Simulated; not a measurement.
# Two states of EuTeP

```xyz
6
Lattice="6.9934 0.0000 0.0000 0.3780 5.5107 3.6320 -1.0884 -0.9384 3.6320" Properties=species:S:1:pos:R:3 pbc="T T T"
P     4.7894    2.2575    4.1194
P     1.4935    2.3149    3.1446
Te   -0.2455    0.5333    4.2639
Te    6.5284    4.0390    3.0000
Eu    4.2895    0.8995    1.5196
Eu    1.9934    3.6728    5.7443
```

Method: PBE; PAW, plane waves to 420 eV, 3×3×5 (shifted by 0.5, 0.5, 0 steps) mesh, fermi-dirac occupations (width 0.1 eV), atoms fixed.

State A: Eu5 up, Eu6 up (collinear spin). State B: Eu5 up, Eu6 down (collinear spin).

Compare the two self-consistent states.

State A is lower by 9.4 meV an atom at zero smearing; in free energy at this smearing B lies +8.7 meV an atom from A. So small a gap isn't resolved on this mesh where a state is a metal.

| state | free energy (meV/atom) | largest moment in a small sphere (μB) | net moment (μB/cell) | gap on mesh (eV) | pressure (GPa) | largest force (eV/Å) |
| --- | --- | --- | --- | --- | --- | --- |
| A | 0.0 | 6.79 | 14.51 | metal | 2.1 | 1.55 |
| B | 8.7 | 6.75 | 0.00 | metal | 2.3 | 1.59 |

Origin: a known structure type with other elements, at an estimated volume, so it need not be a known compound. Caveats: the k mesh is coarse if the cell is a metal; atoms or cell far from equilibrium; f shells without a U or exact exchange are poorly placed.

Of two timed runs behind this (inputs of 6 atoms), the shorter needed 66 s of wall time and the longer 89 s, on one thread (processor not recorded). The program was a development build.
